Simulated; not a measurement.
Single point with r2SCAN, spin-orbit coupling. Cutoff 500 eV, PAW datasets, 5×6×3 (shifted by 0.5, 0, 0.5 steps) k mesh, fermi-dirac filling (width 0.1 eV). The cell carries a charge of +1 e on a uniform background.

Computed maps in the lattice plane spanned by b (left to right, 3.16 Å, 10 points from zero) and c (bottom to top, 8.14 Å, 25 points from zero), 91° apart, at height 0.246 along a. The fields are smooth PAW ones with compensation charges, not the true ones near nuclei.

Valence density. Digits on a logarithmic scale: 0 up to 0.03 e/Å³, each further digit a factor of 1.6, 9 from 1.3 e/Å³ up:
```
8544579999
7432469999
5311257887
3100124554
1000011221
0000000000
0000000000
0000000000
0000000000
0000000000
0000000000
0000000110
2000023443
4200246766
6422468998
7533589899
8644689069
8644689999
7555678998
6688667777
6999965555
8999985445
8999986666
7999978998
8787679999
```

Q: The cell is CrClO. Which atoms lie within 0.2 Å of this plane, and where (fractions of b and c)?

A: Cr at (0.25, 0.10), O at (0.75, 0.96), Cl at (0.74, 0.32). The whole cell:
```
CELL_PARAMETERS angstrom
3.84044 0.04000 0.06920
0.03346 3.16364 -0.01691
0.14977 -0.04375 8.13551
ATOMIC_POSITIONS crystal
Cr 0.24576 0.24622 0.10027
Cr 0.73685 0.76369 0.89868
O 0.24222 0.75471 0.96365
O 0.75037 0.26188 0.03789
Cl 0.23481 0.74121 0.32074
Cl 0.75072 0.25515 0.68549
```

Magnetic state (reached from a saved solution, and it need not be the lowest): Cr1 along (0.02, -0.01, 1.00), Cr2 along (0.02, -0.01, 1.00).

Origin: a cell with some sites substituted, so it need not be a known compound. Caveats: the k mesh is coarse if the cell is a metal; atoms or cell far from equilibrium; charged cell with a uniform background.

The run behind this (6 atoms in its input) needed 6.3 min (wall time) on 2 threads (processor not recorded). The program was a development build.
